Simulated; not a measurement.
The calculation used DFT PBE, scalar-relativistic, plane waves, PAW. All cells share a 420 eV cutoff and Γ-centred k meshes spaced about 0.3 Å⁻¹ or finer (0.25 for metals, 2π included). Collinear spin where magnetic atoms keep a moment.

All energies are static (0 K, no zero-point motion).

Two relaxed structures of CrPdN2:

A. (opposed, unequal moments up to 0.5 μB)

Space group P-4m2 (No. 115). a = 3.101 Å, b = 3.101 Å, c = 4.820 Å, α = 90.00°, β = 90.00°, γ = 90.00°
```csv
atom,site,symmetry,x,y,z
Cr,1b,-4m2,0.5000,0.5000,0.0000
Pd,1d,-4m2,0.0000,0.0000,0.5000
N,2g,2mm.,0.5000,0.0000,0.1950
```

B. (no moments)

Space group P3m1 (No. 156). a = 2.777 Å, b = 2.777 Å, c = 6.206 Å, α = 90.00°, β = 90.00°, γ = 120.00°
```json
{"atom": "Cr", "site": "1a", "symmetry": "3m.", "x": "0.0000", "y": "0.0000", "z": "0.9892"}
{"atom": "Pd", "site": "1b", "symmetry": "3m.", "x": "0.3333", "y": "0.6667", "z": "0.4907"}
{"atom": "N", "site": "1b", "symmetry": "3m.", "x": "0.3333", "y": "0.6667", "z": "0.8036"}
{"atom": "N", "site": "1c", "symmetry": "3m.", "x": "0.6667", "y": "0.3333", "z": "0.1593"}
```

Task: Which is lower in energy, and by how much?

Result: A is lower, by 214 meV/atom. A has Cr and Pd ordered on zinc blende sites, space group P-4m2 (No. 115), 11.6 Å³/atom and no gap on its mesh; B has space group P3m1 (No. 156), 10.4 Å³/atom and no gap. Counting N atoms around Cr and Pd (those within 1.25 times the shortest such distance or 1.15 times the sum of covalent radii), A has Cr 4, Pd 4 and B has Cr 6, Pd 1. Their magnetic states differ too, which can make part of the margin. The lower one is the more open, so pressure narrows the difference. Both come from trial cells of a structure search.

A magnetic state wasn't ruled out in cells without spin, among them P3m1. The magnetic state reached may not be the lowest. Cells relaxed within their symmetry can be saddle points. Some structure types and database cells were kept out of the candidates from the start, so a known form may be missing.

Time and hardware: 3 of the runs behind this (inputs of 4 atoms; 1 unconverged or failed) lasted 53 s to 5.3 min of wall time each, on one thread of Arm Neoverse V2. Launch command: `dft run input.yaml --threads 1 --pin off --max-ram 2560MiB --backend cpu --events-out ev --progress --plain --runs-dir out`. The hosts were shared, so the times are rough. The program was a development build.
